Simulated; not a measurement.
Level: r2SCAN, no spin polarisation; 500 eV; 3×5×3 (shifted by 0.5, 0, 0.5 steps) mesh; fermi-dirac occupations (width 0.1 eV); the program, fixed geometry.

Computed maps in the lattice plane spanned by a (left to right, 6.54 Å, 20 points from zero) and c (bottom to top, 7.61 Å, 23 points from zero), 89° apart, at height 0.236 along b. The fields are smooth PAW ones with compensation charges, not the true ones near nuclei.

Valence density. Digits on a logarithmic scale: 0 up to 0.03 e/Å³, each further digit a factor of 1.6, 9 from 1.3 e/Å³ up:
```
68999754455655555445
56776554579986444444
45555445799998544444
66544445899999644445
99854445899999644568
99974444699998544589
99985434468875444699
99985433445555444699
99975443444555554579
87655444445677655456
55556655456999975444
45667766568999996544
45677677669999997544
45676257768999997543
45676367767999986543
45677777656788876543
45567776544567776544
55666665444567777655
67998654434567657766
79999864334567515776
99999975434567756766
99999975434567777666
79999965444456666556
```

**Question.** The cell is ZrPPt. Which atoms lie within 0.2 Å of this plane, and where (fractions of a and c)?

**Answer.** Pt at (0.13, 0.06), Pt at (0.64, 0.43), Zr at (0.02, 0.69), Zr at (0.53, 0.81), P at (0.25, 0.37), P at (0.75, 0.13). The whole cell:
```
Pt Zr P
1.0
     6.54391    0.02792    0.07727
     0.01667    3.92446   -0.01008
     0.08895   -0.01944    7.60592
Pt Zr P
4 4 4
Direct
  0.13494 0.23629 0.06030
  0.36520 0.74765 0.56597
  0.63614 0.24254 0.42879
  0.86691 0.74872 0.93743
  0.01873 0.25616 0.68527
  0.47017 0.74631 0.18928
  0.53450 0.24757 0.81058
  0.97568 0.74785 0.32242
  0.25106 0.25724 0.37366
  0.23542 0.73459 0.87963
  0.74961 0.24965 0.12864
  0.74703 0.75194 0.61921
```

Origin: a known structure type with other elements, at an estimated volume, so it need not be a known compound. Caveats: many states at the Fermi level without spin polarisation, so a magnetic state may lie lower; the k mesh is coarse if the cell is a metal.

The run behind this (12 atoms in its input) took 4.2 min (wall time) on one thread of Arm Neoverse V1. Command: `dft run input.yaml --threads 1 --pin off --max-ram 2560MiB --backend cpu --events-out ev --progress --plain --runs-dir out`. The host was shared, and the program was a development build.
